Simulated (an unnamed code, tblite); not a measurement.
## A script for In2GaN3 (GFN2-xTB)

These are simulated results from tblite 0.8.0, not measurements. The cell was built from a prototype and was relaxed with r2SCAN in plane waves (unnamed code). It may be hypothetical. All runs are without spin polarisation.

Space group I-4m2 (No. 119), tetragonal; a = 3.402 Å, c = 14.605 Å in the conventional setting, 14.09 Å³ an atom. Around Ga lie 4 N at 1.99 Å; around N lie 2 Ga at 1.99 Å and 2 In at 2.15 Å; around In lie 4 N at 2.15 Å; around N lie 4 In at 2.15 Å.

tblite solves periodic systems at the zone centre alone, so the script builds a cluster of 3×3×1 conventional cells (108 atoms), which folds in a coarse mesh of k points.

run.py reads:

```python
import json
from ase import Atoms
from ase.build import make_supercell
from ase.units import Bohr, GPa, Hartree
from tblite.interface import Calculator

atoms = Atoms(['Ga', 'N', 'In', 'N', 'In', 'N'],
              cell=[[-1.70094271, 1.70094271, 7.30262994], [1.70094271, -1.70094271, 7.30262994], [1.70094271, 1.70094271, -7.30262994]],
              scaled_positions=[[0.0, 0.0, 0.0], [0.429627419, 0.929627419, 0.5], [0.339541876, 0.339541876, 0.0], [0.75, 0.25, 0.5], [0.660458124, 0.660458124, 0.0], [0.070372581, 0.570372581, 0.5]],
              pbc=True)
cluster = make_supercell(atoms, [[0, 3, 3], [3, 0, 3], [1, 1, 0]])
calc = Calculator('GFN2-xTB', cluster.numbers, cluster.positions / Bohr, lattice=cluster.cell[:] / Bohr, periodic=cluster.pbc)
calc.set('temperature', 0.02 / Hartree)
calc.set('max-iter', 150)
res = calc.singlepoint()
levels = res.get('orbital-energies') * Hartree
nv = round(res.get('orbital-occupations').sum() / 2)
cells = len(cluster) // len(atoms)
out = {'energy_per_cell': res.get('energy') * Hartree / cells, 'homo': levels[nv - 1], 'lumo': levels[nv],
       'stress': (-res.get('virial') * Hartree / cluster.get_volume() / GPa).tolist(), 'charges': res.get('charges')[:len(atoms)].tolist(), 'electrons': 2 * nv / cells}
json.dump(out, open('results.json', 'w'))
for key, value in out.items():
    print(key, value)
```

Command: `python run.py`.

What it printed:

```
------------------------------------------------------------
  cycle        total energy    energy error   density error
------------------------------------------------------------
      1     -208.4131527347  -2.0907742E+02   3.8472840E-01
      2     -206.4255641247   1.9875886E+00   6.0792184E-01
      3     -225.7245845862  -1.9299020E+01   1.1623036E-01
      4     -225.4600062670   2.6457832E-01   2.4641236E-01
      5     -223.4756678341   1.9843384E+00   2.6420449E-01
      6     -224.2137530003  -7.3808517E-01   3.5990455E-01
      7     -224.3077666381  -9.4013638E-02   3.3149082E-01
      8     -225.6473567971  -1.3395902E+00   6.9755132E-02
      9     -225.7919399993  -1.4458320E-01   8.5053781E-03
     10     -225.7933138970  -1.3738977E-03   6.3243372E-03
     11     -225.7940985391  -7.8464210E-04   6.0699160E-03
     12     -225.7946903359  -5.9179685E-04   3.4376707E-03
     13     -225.7948921857  -2.0184972E-04   9.5268846E-04
     14     -225.7949226582  -3.0472557E-05   5.9165990E-04
     15     -225.7949226791  -2.0838485E-08   4.7244894E-04
     16     -225.7949227396  -6.0544323E-08   3.9305223E-04
     17     -225.7949234730  -7.3342747E-07   3.1728228E-04
     18     -225.7949234612   1.1821044E-08   1.5137036E-04
     19     -225.7949232238   2.3742126E-07   1.2371884E-04
     20     -225.7949239122  -6.8839250E-07   8.7175899E-05
     21     -225.7949240004  -8.8222833E-08   7.9055255E-05
     22     -225.7949239969   3.4900438E-09   7.5169550E-05
     23     -225.7949240052  -8.3001908E-09   5.6822201E-05
     24     -225.7949240215  -1.6273333E-08   4.4063122E-05
     25     -225.7949240314  -9.8628163E-09   2.3722526E-05
     26     -225.7949240330  -1.6529214E-09   2.0684385E-05
     27     -225.7949240355  -2.4952271E-09   2.0106156E-05
     28     -225.7949240364  -9.2046548E-10   1.9558210E-05
------------------------------------------------------------

energy_per_cell -341.34404668321605
homo -11.349428224664722
lumo -10.61721266517653
stress [[-7.135829530576755, 7.611695445408642e-08, -5.0282230231679876e-08], [7.611695450982075e-08, -7.135827337428507, -8.350258341438861e-08], [-5.02822302067873e-08, -8.350258382037896e-08, -8.486401950217257]]
charges [0.21118950494059352, -0.31655353092688654, 0.40273314905389057, -0.3835516676492796, 0.40273509923808504, -0.3165617546331516]
electrons 24.0
```

The cycle table is in hartree for the whole cluster, and the lines after it are in eV (the energy for one cell). The printed stress is in GPa and positive in compression, and the pressure is its mean diagonal.

GFN2-xTB gives a gap of 0.73 eV. On the same cell, plane-wave PBE (unnamed code, 10×10×10 k points and the special points) gives a level spacing of 0.03 eV, too small to call a gap and r2SCAN a gap of 0.32 eV; on shared hosts these took about 26 and 69 core-seconds on the 6-atom cell. Semilocal gaps usually lie below measured ones. xTB was fitted to molecules, so gaps, charges and pressures of solids can be far off, and the gap also depends on the size of the cluster.

The same script was run on cells scaled at fixed shape and fractional coordinates:

```json
{"volume (Å³/atom)": "12.40", "energy (meV/atom)": "-24.4", "pressure (GPa, positive in compression)": "4.95", "gap (eV)": "1.16"}
{"volume (Å³/atom)": "13.24", "energy (meV/atom)": "-28.8", "pressure (GPa, positive in compression)": "-2.81", "gap (eV)": "0.94"}
{"volume (Å³/atom)": "14.09", "energy (meV/atom)": "0.0", "pressure (GPa, positive in compression)": "-7.59", "gap (eV)": "0.73"}
{"volume (Å³/atom)": "14.93", "energy (meV/atom)": "50.8", "pressure (GPa, positive in compression)": "-11.29", "gap (eV)": "0.55"}
{"volume (Å³/atom)": "15.78", "energy (meV/atom)": "116.3", "pressure (GPa, positive in compression)": "-13.48", "gap (eV)": "0.38"}
```

A Birch-Murnaghan fit puts the minimum at 12.90 Å³/atom, 8.4 % below the given cell, with a bulk modulus of 111 GPa at fixed shape.

xTB was fitted mostly to molecules, and a small cluster samples few k points, so gaps, pressures and kinks along a curve can be far from a solid's.

Spin-orbit coupling is left out.
